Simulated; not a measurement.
# Trial structures of Pr₂Al: starts and ends

Computed with an electronic-structure code, DFT PBE, scalar-relativistic, plane waves, PAW, and for the lanthanide a 4f-in-core norm-conserving potential. All cells share a 660 eV cutoff and Γ-centred k meshes spaced at most about 0.3 Å⁻¹ (about 0.25 or finer for metals, 2π included). No spin polarisation in the final relaxations.

Each guess was relaxed in cell and atoms at zero pressure, within the symmetry of its start. Temperature and zero-point effects are left out. Coordination counts all near atoms (those within 1.25 times the shortest distance at each site; a plus sign parts nearer from farther groups).

```json
{"guess": "1", "made from": "Au2S type", "start group": "Pn-3m", "V start (Å³/atom)": "24.8", "end group": "Pn-3m (cuprite)", "V end (Å³/atom)": "45.8", "coordination at the end": "Pr 2, Al 4", "gap on mesh (eV)": "0", "E over the lowest end (meV/atom)": "1102"}
{"guess": "2", "made from": "Hf2Ga type", "start group": "I4/mcm", "V start (Å³/atom)": "25.7", "end group": "I4/mcm", "V end (Å³/atom)": "29.4", "coordination at the end": "Pr 11, Al 2", "gap on mesh (eV)": "0", "E over the lowest end (meV/atom)": "0"}
{"guess": "3", "made from": "Mg2Sn type", "start group": "Fm-3m", "V start (Å³/atom)": "31.2", "end group": "?", "V end (Å³/atom)": "?", "coordination at the end": "?", "gap on mesh (eV)": "?", "E over the lowest end (meV/atom)": "?"}
{"guess": "4", "made from": "HoRh2 type", "start group": "Fd-3m", "V start (Å³/atom)": "24.7", "end group": "Fd-3m (cubic Laves (C15))", "V end (Å³/atom)": "31.0", "coordination at the end": "Pr 6+6, Al 16", "gap on mesh (eV)": "0", "E over the lowest end (meV/atom)": "578"}
```

Guess 3 as it starts:

```cif
data_structure
_symmetry_space_group_name_H-M 'P 1'
_symmetry_Int_Tables_number 1
_cell_length_a 5.0948
_cell_length_b 5.0948
_cell_length_c 5.0948
_cell_angle_alpha 60.000
_cell_angle_beta 60.000
_cell_angle_gamma 60.000
_cell_volume 93.51
loop_
_atom_site_label
_atom_site_type_symbol
_atom_site_fract_x
_atom_site_fract_y
_atom_site_fract_z
_atom_site_occupancy
Pr1 Pr 0.25000 0.25000 0.25000 1
Pr2 Pr 0.75000 0.75000 0.75000 1
Al1 Al 0.00000 0.00000 0.00000 1
```

Question: Fill in the missing row: what does this guess relax into, and where does it rank?

Answer: It ends in the fluorite type, space group Fm-3m (No. 225), with a = 7.395 Å, 33.7 Å³/atom and no gap. It lies 180 meV/atom over the lowest end, above guess 2 and below guess 4. Counting all near atoms, this end has Pr 4+6, Al 8 and the lowest (guess 2) has Pr 11, Al 2.

```cif
data_structure
_symmetry_space_group_name_H-M 'P 1'
_symmetry_Int_Tables_number 1
_cell_length_a 5.2291
_cell_length_b 5.2291
_cell_length_c 5.2291
_cell_angle_alpha 60.000
_cell_angle_beta 60.000
_cell_angle_gamma 60.000
_cell_volume 101.11
loop_
_atom_site_label
_atom_site_type_symbol
_atom_site_fract_x
_atom_site_fract_y
_atom_site_fract_z
_atom_site_occupancy
Pr1 Pr 0.25000 0.25000 0.25000 1
Pr2 Pr 0.75000 0.75000 0.75000 1
Al1 Al 0.00000 0.00000 0.00000 1
```

Formation energies are uncorrected and refer to the elements' standard structures at the same level.

Question: Is the lowest end bound against the elements?

Answer: Yes: its formation energy is −0.20 eV/atom. A negative formation energy is needed for stability but isn't enough: competing phases decide.

Cells relaxed within their symmetry can be saddle points. A lower structure may well exist outside this small set. Some structure types and database cells were kept out of the candidates from the start, so a known form may be missing.

The lanthanide is trivalent by construction, without f bands, f moments or other valences. The reference runs of the other elements, and any phases without the lanthanide, used 420 eV, which shifts energies against them by under 10 meV/atom. The lanthanide's reference is the lowest of its hcp, dhcp and fcc cells.

Time and hardware: 4 of the runs behind this (PBE cell relaxation; inputs of 3 to 6 atoms) took 84 s to 7.1 min of wall time each, on one thread of Intel Xeon at 2.5 GHz (Skylake/Cascade Lake). Launch command: `dft run input.yaml --threads 1 --pin off --max-ram 2560MiB --backend cpu --events-out ev --progress --plain --runs-dir out`. The hosts were shared, and the program was a development build.
